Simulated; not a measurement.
# Structure search for LuPd2O2

Computed with an electronic-structure code, DFT PBE, scalar-relativistic, plane waves, PAW. Settings: cutoff 420 eV, Γ-centred meshes spaced at most about 0.3 Å⁻¹, and about 0.25 Å⁻¹ or finer for metals (2π included), Gaussian smearing. Spin is collinear in cells that carry moments; the others ran without spin or lost their moments.

Formation energies are uncorrected and refer to the elements' standard structures at the same level (O₂ as a molecule).

All energies are static (0 K, no zero-point motion). Only the structures computed here compete, so a lower one can exist. In I4/mmm an odd number of electrons in the primitive cell allows no gap without spin; a larger cell or a magnetic state could open one. A magnetic state wasn't ruled out in cells without spin, among them I4/mmm. Another magnetic order may lie lower.

Invented guesses were relaxed alike, and ends that match in structure, energy and magnetic state were merged. ΔE counts from the first row. Coordination counts O atoms around Lu and Pd (those within 1.25 times the shortest such distance or 1.15 times the sum of covalent radii; a plus sign parts nearer from farther groups; the shortest distance is added where it is long for a bond). The ends were matched against large subsets of the Crystallography Open Database and the Materials Project, so a missing match doesn't prove that a structure is unreported.

```json
{"#": "1", "reached from": "Li2CeP2 type (P-3m1)", "type and space group": "P-3m1 (No. 164)", "atoms": "5", "Å³/atom": "14.6", "coordination": "Lu 6, Pd 3 from 2.6 Å", "ΔE (meV/atom)": "0", "gap on mesh (eV)": "0.00", "moments": "parallel, 0.5 μB", "in databases": "no match"}
{"#": "2", "reached from": "random cell", "type and space group": "P4/mmm (No. 123)", "atoms": "5", "Å³/atom": "16.5", "coordination": "Lu 4, Pd 1+1", "ΔE (meV/atom)": "392", "gap on mesh (eV)": "0.00", "moments": "parallel, 0.4 μB", "in databases": "no match"}
{"#": "3", "reached from": "random cell", "type and space group": "I4/mmm (No. 139)", "atoms": "5", "Å³/atom": "15.4", "coordination": "Lu 4, Pd 4 from 2.5 Å", "ΔE (meV/atom)": "410", "gap on mesh (eV)": "0.00", "moments": "none", "in databases": "no match"}
{"#": "4", "reached from": "Ho2GaNi2 type (Immm)", "type and space group": "Immm (No. 71)", "atoms": "5", "Å³/atom": "14.5", "coordination": "Lu 4, Pd 4+2 from 2.5 Å", "ΔE (meV/atom)": "478", "gap on mesh (eV)": "0.00", "moments": "parallel, 0.4 μB", "in databases": "no match"}
```

The lowest: Space group P-3m1 (No. 164), trigonal, a = 3.311 Å, c = 7.687 Å. Around Lu lie 6 O at 2.22 Å, 6 Lu at 3.31 Å and 6 Pd at 3.51 Å; around Pd lie 3 Pd at 2.63 Å, 3 O at 2.64 Å, 6 Pd at 3.31 Å and 3 Lu at 3.51 Å; around O lie 3 Lu at 2.22 Å and 3 Pd at 2.64 Å. Its energy over the elements is −1.36 eV/atom. It lies below the elements, which doesn't yet make it stable against other compounds or structures. An observed structure of this formula, if there is one, may be missing.

```
CELL_PARAMETERS angstrom
3.31120 0.00000 0.00000
-1.65560 2.86758 0.00000
0.00000 0.00000 7.68658
ATOMIC_POSITIONS crystal
Lu 0.00000 0.00000 0.00000
Pd 0.66667 0.33333 0.61704
Pd 0.33333 0.66667 0.38296
O 0.66667 0.33333 0.14621
O 0.33333 0.66667 0.85379
```

The second: Space group P4/mmm (No. 123), tetragonal, a = 3.172 Å, c = 8.177 Å. Lu has 4 O at 2.24 Å and 8 Pd at 3.15 Å; Pd has 1 O at 1.88 Å, 1 O at 2.21 Å and 4 Lu at 3.15 Å; around O on its first site lie 2 Pd at 2.21 Å and 4 Lu at 2.24 Å; O on its second site has 2 Pd at 1.88 Å. Counting O atoms around Lu and Pd, the first has Lu 6, Pd 3 from 2.6 Å and the second has Lu 4, Pd 1+1. Cells relaxed within their symmetry can be saddle points.

```cif
data_structure
_symmetry_space_group_name_H-M 'P4/mmm'
_symmetry_Int_Tables_number 123
_cell_length_a 3.1717
_cell_length_b 3.1717
_cell_length_c 8.1768
_cell_angle_alpha 90.000
_cell_angle_beta 90.000
_cell_angle_gamma 90.000
_cell_volume 82.25
loop_
_atom_site_label
_atom_site_type_symbol
_atom_site_symmetry_multiplicity
_atom_site_Wyckoff_symbol
_atom_site_fract_x
_atom_site_fract_y
_atom_site_fract_z
_atom_site_occupancy
Lu1 Lu 1 b 0.00000 0.00000 0.50000 1
Pd1 Pd 2 h 0.50000 0.50000 0.22989 1
O1 O 1 d 0.50000 0.50000 0.50000 1
O2 O 1 c 0.50000 0.50000 0.00000 1
```

Some structure types and database cells were kept out of the candidates from the start, so a known form may be missing.
